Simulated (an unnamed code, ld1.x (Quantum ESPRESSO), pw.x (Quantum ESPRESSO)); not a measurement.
What a changed setting does to a pw.x run (sc Pd)

Potential: norm-conserving Troullier–Martins (Kleinman–Bylander form), ld1.x (Quantum ESPRESSO) 7.5, LDA (PW92); core [Kr], reference 4d10 5s0 5p0; waves: 5s (bound, empty): rc 2.30 bohr; 5p (bound, empty): rc 2.65 bohr; 4d (bound): rc 2.20 bohr; local part: all-electron potential smoothed inside 1.80 bohr (lloc = -2); core correction: none.

The reference run (k-mesh 13³, cutoffs 85/340 Ry, Fermi–Dirac 0.01 Ry, mixing_beta 0.4, conv_thr 1e-9, no spin) gives -1.25 GPa at 16.362 Å³/atom, where all-electron LAPW gives 0.29 GPa. This run, with its own iteration cap, changes k-mesh points per axis to 1, a wrong or extreme entry chosen on purpose.

```
&control
  calculation='scf', prefix='x', pseudo_dir='./', outdir='./tmp', tstress=.true., disk_io='none'
/
&system
  ibrav=0, nat=1, ntyp=1, ecutwfc=85, ecutrho=340, nbnd=12,
  occupations='smearing', smearing='fd', degauss=0.01
/
&electrons
  conv_thr=1e-09, mixing_beta=0.4, electron_maxstep=70
/
ATOMIC_SPECIES
Pd 1.0 Pd.UPF
CELL_PARAMETERS angstrom
  2.53870436 0.00000000 0.00000000
  0.00000000 2.53870436 0.00000000
  0.00000000 0.00000000 2.53870436
ATOMIC_POSITIONS crystal
Pd 0.0000 0.0000 0.0000
K_POINTS automatic
1 1 1 0 0 0
```

```bash
pw.x < Pd.scf.in > Pd.scf.out
```

Q: How does the run end?

A: It converges in 8 iterations; the free energy moves by -7.35 eV/atom and the pressure by -46.61 GPa. The result is not a property of the crystal.

```
Message from routine setup:
     using ibrav=0 with symmetry is DISCOURAGED, use correct ibrav instead
     lattice parameter (alat)  =       4.7975  a.u.
     unit-cell volume          =     110.4162 (a.u.)^3
     number of electrons       =        10.00
     number of Kohn-Sham states=           12
     kinetic-energy cutoff     =      85.0000  Ry
     charge density cutoff     =     340.0000  Ry
     scf convergence threshold =      1.0E-09
     Exchange-correlation= PW
     number of k points=     1  Fermi-Dirac smearing, width (Ry)=  0.0100
     iteration #  1     ecut=    85.00 Ry     beta= 0.40
     total energy              =     -58.17624304 Ry
     estimated scf accuracy    <       0.28619453 Ry
     iteration #  2     ecut=    85.00 Ry     beta= 0.40
     total energy              =     -58.17357780 Ry
     estimated scf accuracy    <       0.04126785 Ry
     iteration #  3     ecut=    85.00 Ry     beta= 0.40
     total energy              =     -58.18020944 Ry
     estimated scf accuracy    <       0.00139287 Ry
     [... 2 iterations left out ...]
     iteration #  6     ecut=    85.00 Ry     beta= 0.40
     total energy              =     -58.18022159 Ry
     estimated scf accuracy    <       0.00000002 Ry
     iteration #  7     ecut=    85.00 Ry     beta= 0.40
     total energy              =     -58.18022159 Ry
     estimated scf accuracy    <          1.6E-09 Ry
     iteration #  8     ecut=    85.00 Ry     beta= 0.40
     the Fermi energy is    11.2627 ev
!    total energy              =     -58.18022159 Ry
     estimated scf accuracy    <          1.2E-10 Ry
     smearing contrib. (-TS)   =      -0.03819085 Ry
     The total energy is F=E-TS. E is the sum of the following terms:
     one-electron contribution =       2.58819301 Ry
     hartree contribution      =       8.00193329 Ry
     xc contribution           =      -9.59044718 Ry
     ewald contribution        =     -59.14170986 Ry
     convergence has been achieved in   8 iterations
          total   stress  (Ry/bohr**3)                   (kbar)     P=     -478.55
     Message from routine punch:
     Nothing written, as per user request (disk_io='none')
```

The run took about 0.4 s on one core of a shared host (Neoverse-V1, 32 threads, 247 GiB, load 26).
